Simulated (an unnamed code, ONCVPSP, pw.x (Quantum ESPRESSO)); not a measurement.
## Pa (Z = 91) (bcc): variants of one ONCV potential in the solid

protactinium, optimised norm-conserving Vanderbilt (ONCV), made with ONCVPSP 4.0.1.1 (patched build) (PBE, scalar-relativistic). Core [Xe] 4f14 5d10, reference 5f2 6s2 6p6 6d1 7s1 7p1. Waves: 6s+7s: rc 2.00 bohr, ncon 3, nbas 7, qcut 5.1 1/bohr, 2 projectors; 6p+7p: rc 3.25 bohr, ncon 4, nbas 7, qcut 4.7 1/bohr, 3 projectors, debl 2.6 Ha; 6d: rc 3.65 bohr, ncon 4, nbas 8, qcut 3.5 1/bohr, 2 projectors, debl 1.8 Ha; 5f: rc 2.00 bohr, ncon 3, nbas 8, qcut 7.7 1/bohr, 1 projector. Local part: polynomial inside 2.00 bohr (lpopt 2, dvloc0 3 Ha). Core correction: Teter function, fcfact 3.5, rcfact 1.6.

Crystal test: bcc Pa in pw.x 7.5, no spin, 13³ k-points, Fermi–Dirac smearing 0.01 Ry, cutoffs set for each file from its atomic test. The reference is all-electron LAPW (unnamed code) with the same functional, mesh and smearing; V0 and B0 come from Birch–Murnaghan fits to the pressures at five volumes. Errors are pseudo minus all-electron; Δ is the rms difference of the E(V) curves that follow from these fits, minima aligned, over ±6 % about the mean V0. Mesh and smearing are coarse, so the numbers serve the comparison and aren't converged zero-temperature values; the lattice is a test structure that the element need not adopt.

All-electron: a0 = 3.683 Å (V0 = 24.98 Å³/atom), B0 = 88.9 GPa.

Base: The largest radius (3.65 bohr) exceeds half the bond length (3.02 bohr), so the spheres overlap, which is one possible source of error among others. This is a poor potential for the solid. Atomic configuration tests: 1 of 4 tests not solved or not reliable.

1 further variants are left out: they gave no file fit for a test, a broken result, the same result as the base, or pressures whose basis-set error rivals the error shown.

```csv
change,cutoffs (Ry),pw.x,a0 (Å),a0 error (%),B0 error (%),Δ (meV/atom),mean pressure error (GPa)
base,65/260,converged,3.707,+0.65,+0.8,9.7,+1.78
"core correction Teter function, fcfact 3.5, rcfact 1.32",65/260,converged,3.702,+0.52,+1.9,7.8,+1.41
p: rc 2.64,65/260,converged,3.707,+0.64,+0.7,9.5,+1.74
p: qcut 5,65/260,converged,3.707,+0.65,+0.8,9.7,+1.78
```

(1) Give the row for: p: rc 3.26.

Answers

(1) pw.x: converged; mean pressure error (GPa): +1.78; a0 (Å): 3.707; a0 error (%): +0.65; B0 error (%): +0.9; Δ (meV/atom): 9.7.

Timing: 5 of the runs behind this (ONCVPSP) took 7.7 to 8.1 s of wall time each (median 7.9 s), on one thread of AMD EPYC 7R43. Launch command: `oncvpsp.x < Pa.dat > Pa.out`. The hosts were shared, so the times are rough.
